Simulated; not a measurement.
Method: DFT PBE, scalar-relativistic, plane waves, PAW. The final run on the 8-atom cell used 420 eV, a Γ-centred 12×12×4 mesh, 0.10 eV smearing and no spin polarisation.

Formation energies are uncorrected and count from the elements' standard states at the same level.

Problem. Suggest a trial structure for a tetragonal metal that holds N and 2 more elements, with a formation energy near −1.18 eV/atom and about 12 Å³ per atom, in a cell of 8 atoms.

Solution. HfAl3N4, space group P-4m2 (No. 115). Hf is surrounded by 4 N at 2.09 Å; Al on a site of symmetry -4m2 is surrounded by 4 N at 1.93 Å; around Al on a site of symmetry 2mm lie 4 N at 1.93–1.94 Å; around N on its first site lie 4 Al at 1.93 Å; 1 more site not described.

```
CELL_PARAMETERS angstrom
3.22957 0.00000 0.00000
0.00000 3.22957 0.00000
0.00000 0.00000 9.04311
ATOMIC_POSITIONS crystal
Hf 0.00000 0.00000 0.50000
Al 0.00000 0.00000 0.00000
Al 0.50000 0.50000 0.23409
Al 0.50000 0.50000 0.76591
N 0.50000 0.00000 0.11677
N 0.00000 0.50000 0.35288
N 0.50000 0.00000 0.64712
N 0.00000 0.50000 0.88323
```

* Volume per atom: 11.79 Å³
* Density: 5.55 g/cm³
* Energy over the elements: −1.18 eV/atom
* Gap on the 12×12×4 mesh of the 8-atom cell: 0 eV (a metal)

It was reached by relaxing an invented guess, and it needn't be the stable form of this composition. The answer needn't be unique; the calculation gave this one.

Spin–orbit coupling, which can matter for Hf, is left out. Symmetry constrained the relaxation, so the result can be a saddle point.

Wall-clock times with 8 atoms in the input, where recorded: PBE single point, 7.8 s; PBE cell relaxation (2 runs), 49 s to 1.8 min each. They ran on one thread of Intel Xeon Platinum 8259CL (Skylake/Cascade Lake). Launch command: `dft run input.yaml --threads 1 --pin off --max-ram 2560MiB --backend cpu --events-out ev --progress --plain --runs-dir out`. This isn't a like-for-like benchmark. The hosts were shared, so the times are rough. The program was a development build.
